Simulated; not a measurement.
**LaCu2 (AlB2 type): zero-pressure volume and bulk modulus with RPBE + D4**

An exercise on one series of results from a longer session: the logs are not shown, and one member is left open.

Program: an electronic-structure code. Level of theory: DFT RPBE + D4, scalar-relativistic, plane waves, PAW. These are calculated values, not measurements.

2 further runs of the same task are left out: 1 that didn't finish, 1 set aside as unsound or not needed.

### Starting point

It takes space group P6/mmm (No. 191, hexagonal). Conventional cell: a = 4.356 Å, b = 4.356 Å, c = 3.790 Å, α = 90.00°, β = 90.00°, γ = 120.00°. Around La (site symmetry 6/mmm) lie 12 Cu at 3.15 Å. Around Cu (site symmetry -6m2) lie 3 Cu at 2.51 Å.

As a file:

```xyz
3
Lattice="4.3555 0.0000 0.0000 -2.1778 3.7720 0.0000 0.0000 0.0000 3.7903" Properties=species:S:1:pos:R:3 pbc="T T T"
La    0.0000    0.0000    0.0000
Cu    0.0000    2.5147    1.8952
Cu    2.1778    1.2573    1.8952
```

An earlier run on this cell at PBE gave 0.40 GPa at 20.757 Å³/atom (8×8×6 mesh), a metal on this mesh.

The first run:

Input file input.yaml:

```yaml
crystal:
  lattice:
    - [4.3555451627, 0.0, 0.0]
    - [-2.1777725813, 3.7720127583, 0.0]
    - [0.0, 0.0, 3.7903431952]
  atoms:
    - { symbol: La, position: [0.0, 0.0, 0.0] }
    - { symbol: Cu, position: [0.3333333333, 0.6666666667, 0.5] }
    - { symbol: Cu, position: [0.6666666667, 0.3333333333, 0.5] }
basis:
  ecutwfc: 420
  ecutrho_ratio: 4
kpoints:
  mp_grid: { grid: [8, 8, 6] }
hamiltonian:
  xc: rpbe
  dispersion: d4
scf:
  occupations: { method: gaussian, width: 0.05 }
output:
  forces: true
  stress: true
  eigenvalues: true
relax:
  f_tol: 0.02
  max_steps: 40
  cell: { stress_tol: 0.2, fix: [volume] }
```

Started as:

```bash
$ dft run input.yaml --threads 4 --pin off --max-ram 6144MiB --backend cpu --events-out ev --progress --plain --runs-dir out
```

Steps of the session up to this table: At the given cell; Stepping to 20.419 Å³/atom; Stepping to 19.996 Å³/atom; Volume × 0.98 of the new zero; Volume × 1.02 of the new zero; Volume × 0.96 of the new zero; Volume × 1.04 of the new zero.

One table of the session follows, with a row left open; its other results are not shown here.

It belongs to the step «Energy and pressure against volume». 

| volume (Å³/atom) | energy (meV/atom) | pressure (GPa) |
| --- | --- | --- |
| 19.196 | 6.64 | 2.90 |
| 19.596 | ? | ? |
| 19.996 | 0.00 | -0.09 |
| 20.395 | 1.89 | -1.37 |
| 20.795 | 6.87 | -2.58 |

Q: Estimate the row for volume (Å³/atom) = 19.596 from the others.

Worked estimate for «energy (meV/atom)». A straight line through the neighbours (19.196, 6.64) and (19.996, 0.00) gives 6.64 + (0.00 − 6.64) × (19.596 − 19.196) / (19.996 − 19.196) = 3.32; a parabola fitted to 3 rows on both sides gives 1.58.

As computed: energy (meV/atom): 1.44; pressure (GPa): 1.33. In «energy (meV/atom)» the line misses by +1.88 and the parabola by +0.14.

Cost: 8 of the runs behind this (inputs of 3 atoms) took 4.7 to 13 s of wall time each (median 6 s), on 4 threads of Arm Neoverse V1. Among them: PBE fixed-volume relaxation, 13 s. The hosts were shared, and the program was a development build.
